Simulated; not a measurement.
MgSe:

```
CELL_PARAMETERS angstrom
4.49026 0.00000 0.00000
-2.24513 3.88868 0.00000
0.00000 0.00000 2.75881
ATOMIC_POSITIONS crystal
Mg 0.00000 0.00000 0.00000
Se 0.66667 0.33333 0.50000
```

The cell was built by a generator and needn't be a form met in nature.

```yaml
Program: an electronic-structure code
Task: relaxation of cell and atoms
Functional: RPBE
Dispersion: D3(BJ)
Potentials_or_basis: built-in PAW
Cutoff: "420 eV (not typed: the program's choice for these potentials)"
k_mesh: 7 × 7 × 10
Occupations: fermi-dirac, width 0.05 eV
Spin: no spin polarisation
```

At the start: volume 24.09 Å³/atom.

Where does the relaxation end?

It ends after 11 steps and the volume is 17.58 Å³/atom (-27.0 %); space group P-6m2 (No. 187, to 0.05 Å).

The path:
```csv
step,energy change (eV),largest force (eV/Å),volume (Å³)
1,0.0000,0.0000,48.17
2,-0.2950,0.0000,43.83
3,-0.7767,0.0000,40.78
4,-1.3098,0.0000,38.83
5,-1.7513,0.0000,36.08
6,-1.8723,0.0000,34.79
7,-1.8745,0.0000,35.11
8,-1.8745,0.0000,35.12
9,-1.8765,0.0000,35.12
10,-1.8766,0.0000,35.15
11,-1.8766,0.0000,35.15
```

Final structure:
```
CELL_PARAMETERS angstrom
3.50744 0.00000 0.00000
-1.75372 3.03753 0.00000
0.00000 0.00000 3.29938
ATOMIC_POSITIONS crystal
Mg 0.00000 0.00000 0.00000
Se 0.66667 0.33333 0.50000
```

Caveat: the volume moved by over 15 %; the plane-wave basis is chosen anew once the cell has moved, so the energies of steps on either side of that aren't comparable; the PAW data sets come from PBE, with cores solved anew for the run's functional, which leaves a small shift of forces and pressure.

Time and hardware: the RPBE+D3(BJ) cell relaxation behind this (2 atoms in its input) took 45 s (wall time) on 2 threads of Arm Neoverse N1, with a peak memory of 0.37 GiB. The command was `dft run input.yaml --threads 2 --pin off --max-ram 5632MiB --backend cpu --events-out ev --progress --plain --runs-dir out`. The host was shared with other jobs. The program was a development build.
